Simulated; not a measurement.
Method: PBE+U (U_eff = 6 eV on X's open shell), scalar-relativistic; collinear spin; PAW, 420 eV, 8×8×8 k-mesh, Gaussian smearing of 0.05 eV. The datasets are the program's generated set soft_2.

The calculation on XMn2Ge2, where X is one element, gave:

```json
{"Space group": "I4/mmm (No. 139)", "Conventional cell": "a = 3.983 Å, b = 3.983 Å, c = 10.969 Å, α = 90.00°, β = 90.00°, γ = 90.00°", "Volume": "17.40 Å³/atom", "Band gap": "zero (metallic)", "Density of states at the Fermi level": "0.60 states/(eV·atom)", "Magnetic state": "ferromagnetic", "Site spin moments": "Mn 2.23; Ge -0.08 μB", "Spin moment of the cell": "4.34 μB", "Bader charges": "X 1.27; Mn 0.22; Ge -0.86 e", "f electrons (orthogonalised atomic orbitals)": "X 13.93", "Bulk modulus (Birch–Murnaghan)": "86 GPa"}
```

Sites: X on 2a, Mn on 4d, Ge on 4e.

Q: Which element is X?
A. Lu
B. Er
C. Hf
D. Yb

A: D. X is Yb, so the compound is YbMn2Ge2.

The Crystallography Open Database holds a cell of this formula and space group, from which this one stands far in volume, proportions or bonds. The database's entry of this formula in the relaxed cell's space group, I4/mmm, has axes of 4.043 × 4.043 × 10.941 Å and 17.89 Å³/atom (2000), the relaxed one 3.983 × 3.983 × 10.969 Å and 17.40.

Open d and f shells can converge to several self-consistent states; this is the one that the run reached. The moments change along the equation of state, so B0 holds a magnetic softening and is less sure. These numbers lack spin–orbit coupling. Site moments are of spin, integrated over atomic spheres. A U this large suits insulating oxides and halides; in metallic or weakly ionic compounds it tends to overlocalise the f shell and to swell the cell, often by several per cent. Moments, order and f weight that it makes in a metal aren't predictions.

Cost: 8 of the runs behind this (inputs of 5 atoms) took 56 to 66 s of wall time each (median 60 s), on 4 threads of Arm Neoverse V2. Launch command: `dft run input.yaml --threads 4 --pin off --max-ram 7168MiB --backend cpu --events-out ev --progress --plain --runs-dir out`. The hosts were shared, so the times are rough. The program was a development build.
